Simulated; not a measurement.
This CsHg structure is the end of a relaxation. The cell was found from a structure generator's guess, not taken from experiment.

These are results of DFT PBE, scalar-relativistic, plane waves, PAW, not measurements. Cutoff 420 eV, Γ-centred mesh, Gaussian smearing, no spin polarisation.

```yaml
crystal:
  lattice:
    - [0.00000, 3.89777, 3.89777]
    - [3.89777, 0.00000, 3.89777]
    - [3.89777, 3.89777, 0.00000]
  atoms:
    - { symbol: Cs, position: [0.50000, 0.50000, 0.50000] }
    - { symbol: Hg, position: [0.00000, 0.00000, 0.00000] }
```

Energies over the elements count from the elements' standard structures at the same level, with no fitted energy shifts. The references include crystalline Hg.

**Question.** What space group does it have?

**Answer.** Fm-3m (No. 225), the rock salt type. Conventional cell: a = 7.796 Å. Around Cs lie 6 Hg at 3.90 Å; Hg has 6 Cs at 3.90 Å.

**Question.** How far does it lie from the elements in energy?

**Answer.** −0.16 eV/atom. Whether it is stable depends on the other phases of the system, which aren't compared here.

**Question.** Is it a metal?

**Answer.** Yes, bands cross the Fermi level on the 12×12×12 mesh.

The last run used a 12×12×12 mesh for its 2-atom cell and Gaussian smearing of 0.10 eV. Spin–orbit coupling, which can matter for Hg, is left out. A structure relaxed within its symmetry needn't be a true minimum.

Wall times with 2 atoms in the input, where recorded: PBE single point, 4.9 s; PBE cell relaxation (2 runs), 19 to 63 s each. They ran on one thread of Arm Neoverse V1. Launch command: `dft run input.yaml --threads 1 --pin off --max-ram 2048MiB --backend cpu --events-out ev --progress --plain --runs-dir out`. The times give a sense of scale, and aren't a controlled comparison. The hosts were shared, and the program was a development build.
